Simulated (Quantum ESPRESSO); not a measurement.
# MoSe2 (Fm-3m) in Quantum ESPRESSO: notebook

One crystal, MoSe2, is run at these levels: LDA+U; tasks: single point.

Program: Quantum ESPRESSO 7.5. These are calculated values, not measurements. Logs are shortened: lines on timing, memory, paths and dates and some standing lists are left out, and cuts for length are marked.

### Step 1. The crystal as given

The structure is cubic, space group Fm-3m (No. 225). Conventional cell: a = 6.303 Å, b = 6.303 Å, c = 6.303 Å, α = 90.00°, β = 90.00°, γ = 90.00°. Mo (site symmetry m-3m) has 8 Se at 2.73 Å as nearest neighbours. Se (site symmetry -43m) is surrounded by 4 Mo at 2.73 Å.

Measurements of this composition are mostly on another form, of space group No. 194.

### Step 2. Single point, LDA+U, collinear spin, zero start

File pw.in:

```
&CONTROL
  calculation = 'scf'
  prefix = 'pwscf'
  outdir = './tmp'
  pseudo_dir = './pseudo'
  tprnfor = .true.
  disk_io = 'nowf'
/
&SYSTEM
  ibrav = 0
  nat = 3
  ntyp = 2
  ecutwfc = 45
  ecutrho = 360
  nbnd = 23
  occupations = 'smearing'
  smearing = 'gaussian'
  degauss = 0.00367493
  nspin = 2
  starting_magnetization(1) = 0
  starting_magnetization(2) = 0
  tot_magnetization = 0
  nosym = .true.
  starting_ns_eigenvalue(1,1,1) = 0
  starting_ns_eigenvalue(2,1,1) = 0
  starting_ns_eigenvalue(3,1,1) = 0
  starting_ns_eigenvalue(4,1,1) = 0
  starting_ns_eigenvalue(5,1,1) = 1
  starting_ns_eigenvalue(1,2,1) = 0
  starting_ns_eigenvalue(2,2,1) = 0
  starting_ns_eigenvalue(3,2,1) = 0
  starting_ns_eigenvalue(4,2,1) = 0
  starting_ns_eigenvalue(5,2,1) = 1
/
&ELECTRONS
  conv_thr = 7.5d-07
  electron_maxstep = 100
  mixing_beta = 0.7
  mixing_ndim = 20
/
ATOMIC_SPECIES
Mo    95.9500 mo_lda_v1.uspp.F.UPF
Se    78.9710 se_lda_v1.uspp.F.UPF
CELL_PARAMETERS angstrom
   0.0000000000    3.1517408900    3.1517408900
   3.1517408900    0.0000000000    3.1517408900
   3.1517408900    3.1517408900    0.0000000000
ATOMIC_POSITIONS crystal
Mo     0.0000000000    0.0000000000    0.0000000000
Se     0.2500000000    0.2500000000    0.2500000000
Se     0.7500000000    0.7500000000    0.7500000000
K_POINTS automatic
5 5 5 0 0 0
HUBBARD {ortho-atomic}
U Mo-4d 4.0
```

Potentials or basis: GBRV 1.5 LDA.

Run with:

```console
> OMP_NUM_THREADS=1 mpirun -n 2 pw.x -nk 2 -in pw.in > pw.out
```

pw.out:

```text
This program is part of the open-source Quantum ESPRESSO suite
     for quantum simulation of materials; please cite
[... 10 lines left out ...]
     --------------------
     sticks:   dense  smooth     PW     G-vecs:    dense   smooth      PW
     Sum        1765     871    265                48767    17153    2891

     Using Slab Decomposition

     bravais-lattice index     =            0
     lattice parameter (alat)  =       8.4230  a.u.
     unit-cell volume          =     422.5500 (a.u.)^3
     number of atoms/cell      =            3
     number of atomic types    =            2
     number of electrons       =        26.00 (up:  13.00, down:  13.00)
     number of Kohn-Sham states=           23
     kinetic-energy cutoff     =      45.0000  Ry
     charge density cutoff     =     360.0000  Ry
     scf convergence threshold =      7.5E-07
     mixing beta               =       0.7000
     number of iterations used =           20  plain     mixing
     Exchange-correlation= SLA  PZ   NOGX NOGC
                           (   1   1   0   0   0   0   0)
     Hubbard projectors: ortho-atomic
     Hubbard parameters of DFT+U (Dudarev formulation) in eV:
     U(Mo-4d) =  4.0000

     Internal variables: lda_plus_u =T, lda_plus_u_kind = 0

     Internal variables: orbital_resolved =F, hub_pot_fix =F, apply_U = F

     celldm(1)=   8.422953  celldm(2)=   0.000000  celldm(3)=   0.000000
     celldm(4)=   0.000000  celldm(5)=   0.000000  celldm(6)=   0.000000

     crystal axes: (cart. coord. in units of alat)
               a(1) = (   0.000000   0.707107   0.707107 )
               a(2) = (   0.707107   0.000000   0.707107 )
               a(3) = (   0.707107   0.707107   0.000000 )

     reciprocal axes: (cart. coord. in units 2 pi/alat)
               b(1) = ( -0.707107  0.707107  0.707107 )
               b(2) = (  0.707107 -0.707107  0.707107 )
               b(3) = (  0.707107  0.707107 -0.707107 )

     PseudoPot. # 1 for Mo read from file:
     mo_lda_v1.uspp.F.UPF
     Pseudo is Ultrasoft + core correction, Zval = 14.0
     Generated by new atomic code, or converted to UPF format
     Using radial grid of  889 points,  6 beta functions with:
                l(1) =   0
                l(2) =   0
                l(3) =   1
                l(4) =   1
                l(5) =   2
                l(6) =   2
     Q(r) pseudized with  6 coefficients,  rinner =    1.000   1.000   1.000
                                                       1.000   1.000

     PseudoPot. # 2 for Se read from file:
     se_lda_v1.uspp.F.UPF
     Pseudo is Ultrasoft + core correction, Zval =  6.0
     Generated by new atomic code, or converted to UPF format
     Using radial grid of  877 points,  6 beta functions with:
                l(1) =   0
                l(2) =   0
                l(3) =   1
                l(4) =   1
                l(5) =   2
                l(6) =   2
     Q(r) pseudized with  8 coefficients,  rinner =    1.300   1.300   1.300
                                                       1.300   1.300

     atomic species   valence    mass     pseudopotential
     Mo               14.00    95.95000     Mo( 1.00)
     Se                6.00    78.97100     Se( 1.00)

     Starting magnetic structure
     atomic species   magnetization
     Mo              0.000
     Se              0.000

     No symmetry found

   Cartesian axes

     site n.     atom                  positions (alat units)
         1        Mo     tau(   1) = (   0.0000000   0.0000000   0.0000000  )
         2        Se     tau(   2) = (   0.3535534   0.3535534   0.3535534  )
         3        Se     tau(   3) = (   1.0606602   1.0606602   1.0606602  )

     number of k points=    63  Gaussian smearing, width (Ry)=  0.0037
                       cart. coord. in units 2pi/alat
        k(    1) = (   0.0000000   0.0000000   0.0000000), wk =   0.0080000
        k(    2) = (   0.1414214   0.1414214  -0.1414214), wk =   0.0160000
        k(    3) = (   0.2828427   0.2828427  -0.2828427), wk =   0.0160000
        k(    4) = (   0.1414214  -0.1414214   0.1414214), wk =   0.0160000
        k(    5) = (   0.2828427  -0.0000000   0.0000000), wk =   0.0160000
        k(    6) = (   0.4242641   0.1414214  -0.1414214), wk =   0.0160000
[... 55 lines left out ...]
        k(   62) = (  -0.7071068   0.1414214   0.4242641), wk =   0.0160000
        k(   63) = (  -0.5656854   0.2828427   0.2828427), wk =   0.0160000

     Dense  grid:    48767 G-vectors     FFT dimensions: (  54,  54,  54)

     Smooth grid:    17153 G-vectors     FFT dimensions: (  36,  36,  36)

     Generating pointlists ...
     new r_m :   0.2526 (alat units)  2.1277 (a.u.) for type    1
     new r_m :   0.2526 (alat units)  2.1277 (a.u.) for type    2

     Initial potential from superposition of free atoms

     starting charge      25.9990, renormalised to      26.0000

     negative rho (up, down):  1.119E-05 1.119E-05

     STARTING HUBBARD OCCUPATIONS:

     =================== HUBBARD OCCUPATIONS ===================
     ------------------------ ATOM    1 ------------------------
     Tr[ns(  1)] (up, down, total) =   2.00000  2.00000  4.00000
     Atomic magnetic moment for atom   1 =   0.00000
     SPIN  1
     eigenvalues:
       0.400  0.400  0.400  0.400  0.400
     eigenvectors (columns):
       1.000  0.000  0.000  0.000  0.000
       0.000  1.000  0.000  0.000  0.000
       0.000  0.000  1.000  0.000  0.000
       0.000  0.000  0.000  1.000  0.000
       0.000  0.000  0.000  0.000  1.000
     occupation matrix ns (before diag.):
       0.400  0.000  0.000  0.000  0.000
       0.000  0.400  0.000  0.000  0.000
       0.000  0.000  0.400  0.000  0.000
       0.000  0.000  0.000  0.400  0.000
       0.000  0.000  0.000  0.000  0.400
     SPIN  2
     eigenvalues:
       0.400  0.400  0.400  0.400  0.400
     eigenvectors (columns):
       1.000  0.000  0.000  0.000  0.000
       0.000  1.000  0.000  0.000  0.000
       0.000  0.000  1.000  0.000  0.000
       0.000  0.000  0.000  1.000  0.000
       0.000  0.000  0.000  0.000  1.000
     occupation matrix ns (before diag.):
       0.400  0.000  0.000  0.000  0.000
       0.000  0.400  0.000  0.000  0.000
       0.000  0.000  0.400  0.000  0.000
       0.000  0.000  0.000  0.400  0.000
       0.000  0.000  0.000  0.000  0.400

     Number of occupied Hubbard levels =    4.0000

     Atomic wfc used for Hubbard projectors are orthogonalized

     Starting wfcs are   21 randomized atomic wfcs +    2 random wfcs

     Self-consistent Calculation

     iteration #  1     ecut=    45.00 Ry     beta= 0.70
     Davidson diagonalization with overlap
     ethr =  1.00E-02,  avg # of iterations =  5.1

     =================== HUBBARD OCCUPATIONS ===================
     ------------------------ ATOM    1 ------------------------
     Tr[ns(  1)] (up, down, total) =   2.53416  2.53416  5.06832
     Atomic magnetic moment for atom   1 =   0.00000
     SPIN  1
     eigenvalues:
       0.463  0.464  0.464  0.572  0.572
     eigenvectors (columns):
      -0.000 -0.000  0.000 -0.998  0.056
       0.444  0.644  0.623 -0.000 -0.000
       0.779 -0.622  0.087  0.000  0.000
      -0.000  0.000  0.000  0.056  0.998
       0.443  0.447 -0.777 -0.000  0.000
     occupation matrix ns (before diag.):
       0.572  0.000 -0.000  0.000  0.000
       0.000  0.464 -0.000 -0.000 -0.000
      -0.000 -0.000  0.463  0.000 -0.000
       0.000 -0.000  0.000  0.572  0.000
       0.000 -0.000 -0.000  0.000  0.464
     SPIN  2
     eigenvalues:
       0.463  0.464  0.464  0.572  0.572
     eigenvectors (columns):
      -0.000 -0.000  0.000 -0.998  0.056
       0.444  0.644  0.623 -0.000 -0.000
       0.779 -0.622  0.087  0.000  0.000
      -0.000  0.000  0.000  0.056  0.998
       0.443  0.447 -0.777 -0.000  0.000
     occupation matrix ns (before diag.):
       0.572  0.000 -0.000  0.000  0.000
       0.000  0.464 -0.000 -0.000 -0.000
      -0.000 -0.000  0.463  0.000 -0.000
       0.000 -0.000  0.000  0.572  0.000
       0.000 -0.000 -0.000  0.000  0.464

     Number of occupied Hubbard levels =    5.0683

     WARNING!!! Modifying starting ns matrices according to input values

     =================== HUBBARD OCCUPATIONS ===================
     ------------------------ ATOM    1 ------------------------
     Tr[ns(  1)] (up, down, total) =   1.00000  1.00000  2.00000
     Atomic magnetic moment for atom   1 =   0.00000
     SPIN  1
     eigenvalues:
      -0.000  0.000  0.000  0.000  1.000
     eigenvectors (columns):
      -0.001  0.000  0.998 -0.000  0.056
      -0.370  0.929 -0.000  0.000 -0.000
       0.929  0.370  0.000 -0.000  0.000
       0.000  0.000 -0.056 -0.000  0.998
       0.000 -0.000 -0.000  1.000  0.000
     occupation matrix ns (before diag.):
       0.003 -0.000  0.000  0.056  0.000
      -0.000  0.000 -0.000 -0.000 -0.000
       0.000 -0.000  0.000  0.000  0.000
       0.056 -0.000  0.000  0.997  0.000
       0.000 -0.000  0.000  0.000  0.000
     SPIN  2
     eigenvalues:
      -0.000  0.000  0.000  0.000  1.000
     eigenvectors (columns):
      -0.001  0.000  0.998 -0.000  0.056
      -0.370  0.929 -0.000  0.000 -0.000
       0.929  0.370  0.000 -0.000  0.000
       0.000  0.000 -0.056 -0.000  0.998
       0.000 -0.000 -0.000  1.000  0.000
     occupation matrix ns (before diag.):
       0.003 -0.000  0.000  0.056  0.000
      -0.000  0.000 -0.000 -0.000 -0.000
       0.000 -0.000  0.000  0.000  0.000
       0.056 -0.000  0.000  0.997  0.000
       0.000 -0.000  0.000  0.000  0.000

     Number of occupied Hubbard levels =    2.0000

     Threshold (ethr) on eigenvalues was too large:
     Diagonalizing with lowered threshold

     Davidson diagonalization with overlap
     ethr =  1.09E-04,  avg # of iterations =  3.1

     total energy              =    -225.47436081 Ry
     estimated scf accuracy    <       0.36805435 Ry

     total magnetization       =     0.00 Bohr mag/cell
     absolute magnetization    =     0.00 Bohr mag/cell

     iteration #  2     ecut=    45.00 Ry     beta= 0.70
     Davidson diagonalization with overlap
     ethr =  1.42E-03,  avg # of iterations =  1.0

     negative rho (up, down):  9.704E-06 9.704E-06

     total energy              =    -225.49690452 Ry
     estimated scf accuracy    <       0.12695773 Ry

     total magnetization       =     0.00 Bohr mag/cell
     absolute magnetization    =     0.00 Bohr mag/cell

     iteration #  3     ecut=    45.00 Ry     beta= 0.70
     Davidson diagonalization with overlap
     ethr =  4.88E-04,  avg # of iterations =  1.9

     total energy              =    -225.48276976 Ry
     estimated scf accuracy    <       0.41179455 Ry

     total magnetization       =     0.00 Bohr mag/cell
     absolute magnetization    =     0.00 Bohr mag/cell

     iteration #  4     ecut=    45.00 Ry     beta= 0.70
     Davidson diagonalization with overlap
     ethr =  4.88E-04,  avg # of iterations =  1.8

     total energy              =    -225.53480961 Ry
     estimated scf accuracy    <       0.02026458 Ry

     total magnetization       =     0.00 Bohr mag/cell
     absolute magnetization    =     0.00 Bohr mag/cell

     iteration #  5     ecut=    45.00 Ry     beta= 0.70
     Davidson diagonalization with overlap
     ethr =  7.79E-05,  avg # of iterations =  1.0
[... 51 lines left out ...]
     total energy              =    -225.53911076 Ry
     estimated scf accuracy    <       0.00000268 Ry

     total magnetization       =     0.00 Bohr mag/cell
     absolute magnetization    =     0.00 Bohr mag/cell

     iteration # 11     ecut=    45.00 Ry     beta= 0.70
     Davidson diagonalization with overlap
     ethr =  1.03E-08,  avg # of iterations =  3.0

     total energy              =    -225.53922155 Ry
     estimated scf accuracy    <       0.00000076 Ry

     total magnetization       =     0.00 Bohr mag/cell
     absolute magnetization    =     0.00 Bohr mag/cell

     iteration # 12     ecut=    45.00 Ry     beta= 0.70
     Davidson diagonalization with overlap
     ethr =  2.94E-09,  avg # of iterations =  2.9

     Magnetic moment per site  (integrated on atomic sphere of radius R)
     atom   1 (R=0.253)  charge= 11.5272  magn=  0.0000
     atom   2 (R=0.253)  charge=  4.3270  magn=  0.0000
     atom   3 (R=0.253)  charge=  4.3274  magn=  0.0000

     End of self-consistent calculation

     =================== HUBBARD OCCUPATIONS ===================
     ------------------------ ATOM    1 ------------------------
     Tr[ns(  1)] (up, down, total) =   2.46602  2.46602  4.93205
     Atomic magnetic moment for atom   1 =   0.00000
     SPIN  1
     eigenvalues:
       0.180  0.391  0.477  0.478  0.941
     eigenvectors (columns):
       1.000 -0.000  0.000 -0.000  0.007
       0.000  0.000  0.000  1.000 -0.000
       0.000  0.000 -1.000  0.000  0.000
      -0.007  0.000  0.000  0.000  1.000
       0.000  1.000  0.000 -0.000 -0.000
     occupation matrix ns (before diag.):
       0.180 -0.000 -0.000  0.005 -0.000
      -0.000  0.478  0.000 -0.000 -0.000
      -0.000  0.000  0.477  0.000 -0.000
       0.005 -0.000  0.000  0.941 -0.000
      -0.000 -0.000 -0.000 -0.000  0.391
     SPIN  2
     eigenvalues:
       0.180  0.391  0.477  0.478  0.941
     eigenvectors (columns):
       1.000 -0.000  0.000 -0.000  0.007
       0.000  0.000  0.000  1.000 -0.000
       0.000  0.000 -1.000  0.000  0.000
      -0.007  0.000  0.000  0.000  1.000
       0.000  1.000  0.000 -0.000 -0.000
     occupation matrix ns (before diag.):
       0.180 -0.000 -0.000  0.005 -0.000
      -0.000  0.478  0.000 -0.000 -0.000
      -0.000  0.000  0.477  0.000 -0.000
       0.005 -0.000  0.000  0.941 -0.000
      -0.000 -0.000 -0.000 -0.000  0.391

     Number of occupied Hubbard levels =    4.9320

     Number of k-points >= 100: set verbosity='high' to print the bands.

     the spin up/dw Fermi energies are    10.3022   10.3022 ev

!    total energy              =    -225.53924223 Ry
     estimated scf accuracy    <       0.00000026 Ry
     smearing contrib. (-TS)   =      -0.00021535 Ry
     internal energy E=F+TS    =    -225.53902688 Ry

     The total energy is F=E-TS. E is the sum of the following terms:
     one-electron contribution =     -53.27650139 Ry
     hartree contribution      =      37.54351408 Ry
     xc contribution           =     -77.72232504 Ry
     ewald contribution        =    -132.36010646 Ry
     Hubbard energy            =       0.27639193 Ry

     total magnetization       =     0.00 Bohr mag/cell
     absolute magnetization    =     0.00 Bohr mag/cell

     convergence has been achieved in  12 iterations

     Forces acting on atoms (cartesian axes, Ry/au):

     atom    1 type  1   force =     0.00000101    0.00000073   -0.00000348
     atom    2 type  2   force =    -0.00000048   -0.00000063    0.00000183
     atom    3 type  2   force =    -0.00000053   -0.00000010    0.00000164

     Total force =     0.000005     Total SCF correction =     0.000016
     SCF correction compared to forces is large: reduce conv_thr to get better values

=------------------------------------------------------------------------------=
   JOB DONE.
=------------------------------------------------------------------------------=
```

Run time: 63 s. Hardware: 2 MPI ranks of Arm Neoverse V2, shared host; peak memory 0.44 GiB.

Results:

```
Free energy                                           : -3068.6177 eV
Net moment                                            : 0.00 μB per cell
Absolute moment                                       : 0.00 μB per cell
Valence electrons inside the program's atomic spheres : Mo 11.53; Se 4.33
```

Eigenvalues of the final occupation matrices:
```tsv
site	spin	trace	eigenvalues
Mo 1 4d	1	2.47	0.18 0.39 0.48 0.48 0.94
Mo 1 4d	2	2.47	0.18 0.39 0.48 0.48 0.94
```

Caveat: the total moment is fixed, so each spin has its own Fermi level.

(Part 1 of 2 ends here.)
